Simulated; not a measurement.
All numbers below come from an electronic-structure code, DFT PBE, scalar-relativistic, plane waves, PAW. All cells share a 420 eV cutoff and Γ-centred k meshes spaced at most about 0.3 Å⁻¹ (about 0.25 or finer for metals, 2π included). No spin polarisation.

Temperature and zero-point effects are left out.

**Question.** Which of these relaxed structures of SbMo2 is the lowest in energy?
A.

```cif
data_structure
_symmetry_space_group_name_H-M 'Pnnm'
_symmetry_Int_Tables_number 58
_cell_length_a 6.1236
_cell_length_b 6.4038
_cell_length_c 3.1668
_cell_angle_alpha 90.000
_cell_angle_beta 90.000
_cell_angle_gamma 90.000
_cell_volume 124.19
loop_
_atom_site_label
_atom_site_type_symbol
_atom_site_symmetry_multiplicity
_atom_site_Wyckoff_symbol
_atom_site_fract_x
_atom_site_fract_y
_atom_site_fract_z
_atom_site_occupancy
Sb1 Sb 2 a 0.50000 0.50000 0.50000 1
Mo1 Mo 4 g 0.90255 0.35201 0.50000 1
```

B.

```cif
data_structure
_symmetry_space_group_name_H-M 'I4/mmm'
_symmetry_Int_Tables_number 139
_cell_length_a 3.3366
_cell_length_b 3.3366
_cell_length_c 9.2888
_cell_angle_alpha 90.000
_cell_angle_beta 90.000
_cell_angle_gamma 90.000
_cell_volume 103.41
loop_
_atom_site_label
_atom_site_type_symbol
_atom_site_symmetry_multiplicity
_atom_site_Wyckoff_symbol
_atom_site_fract_x
_atom_site_fract_y
_atom_site_fract_z
_atom_site_occupancy
Sb1 Sb 2 a 0.00000 0.00000 0.00000 1
Mo1 Mo 4 e 0.50000 0.50000 0.17090 1
```

C.

```cif
data_structure
_symmetry_space_group_name_H-M 'P6/mmm'
_symmetry_Int_Tables_number 191
_cell_length_a 4.4669
_cell_length_b 4.4669
_cell_length_c 3.2153
_cell_angle_alpha 90.000
_cell_angle_beta 90.000
_cell_angle_gamma 120.000
_cell_volume 55.56
loop_
_atom_site_label
_atom_site_type_symbol
_atom_site_symmetry_multiplicity
_atom_site_Wyckoff_symbol
_atom_site_fract_x
_atom_site_fract_y
_atom_site_fract_z
_atom_site_occupancy
Sb1 Sb 1 a 0.00000 0.00000 0.00000 1
Mo1 Mo 2 d 0.33333 0.66667 0.50000 1
```

**Answer.** B. The next of these, C, lies 0.38 eV/atom higher. Forms: B MoSi2 (C11b) type, I4/mmm; C P6/mmm; A Pnnm. Counting Sb atoms around Mo (those within 1.25 times the shortest such distance or 1.15 times the sum of covalent radii): B has Mo 5; C has Mo 6; A has Mo 3. All come from invented guesses. Even the lowest of the cells shown lies +0.27 eV/atom against the elements.

These runs have no spin–orbit coupling, which can matter for Sb. Cells relaxed within their symmetry can be saddle points. Some types were kept out of the candidates beforehand, so the set may lack a known form.
